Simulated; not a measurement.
This Mg3CdTe4 structure is the end of a relaxation. The cell was found from a structure generator's guess, not taken from experiment.

These are results of an electronic-structure code, DFT PBE, scalar-relativistic, plane waves, PAW, not measurements. Cutoff 420 eV, Γ-centred mesh, Gaussian smearing, no spin polarisation.

```
Mg Cd Te
1.0
     4.26807    0.00000    0.00000
    -2.13403    3.69626    0.00000
     0.00000    0.00000   13.85429
Mg Cd Te
3 1 4
Cartesian
  0.0000 0.0000 6.9271
  0.0000 0.0000 10.3600
  0.0000 0.0000 3.4942
  0.0000 0.0000 0.0000
  0.0000 2.4642 12.0503
  0.0000 2.4642 5.2149
  2.1340 1.2321 1.8040
  2.1340 1.2321 8.6394
```

The zero of energy is the elements' standard structures at the same level; no fitted shifts are applied.

Problem. What space group does it have?

Solution. P-3m1 (No. 164), with Mg and Cd ordered on nickel arsenide sites. Conventional cell: a = 4.268 Å, c = 13.854 Å. Mg on a site of symmetry -3m is surrounded by 6 Te at 3.00 Å and 2 Mg at 3.43 Å; Mg on a site of symmetry 3m is surrounded by 6 Te at 2.99–3.01 Å, 1 Mg at 3.43 Å and 1 Cd at 3.49 Å; Cd has 6 Te at 3.05 Å and 2 Mg at 3.49 Å; Te on its first site has 3 Mg at 2.99 Å and 3 Cd at 3.05 Å; 1 more site not described.

Problem. What is its formation energy per atom?

Solution. −0.684 eV/atom.

Problem. Is it a metal?

Solution. No, the gap on the 12×12×4 mesh is 0.38 eV.

The last run used a 12×12×4 mesh (in the run's order of axes) for its 8-atom cell and Gaussian smearing of 0.02 eV. Spin–orbit coupling, which can matter for Te, is left out. Kohn–Sham gaps at this level usually fall short of measured ones. The missing spin–orbit coupling can work the other way here. The reference form of Te is held partly by dispersion forces, which this level lacks. Small gaps are read on the mesh alone, and bands can cross between its points. A structure relaxed within its symmetry needn't be a true minimum. Another cell of Mg3CdTe4 relaxed alike, in P-43m, lies 92 meV/atom lower, so this cell isn't the stable form at this level.

Wall time of the runs with 8 atoms in the input, where recorded: PBE single point, 22 s; PBE cell relaxation (2 runs), 2.4 to 11 min each. They ran on one thread of Intel Xeon at 2.5 GHz (Skylake/Cascade Lake). Launch command: `dft run input.yaml --threads 1 --pin off --max-ram 2560MiB --backend cpu --events-out ev --progress --plain --runs-dir out`. Each time covers all that its run computed. The hosts were shared with other jobs. The program was a development build.
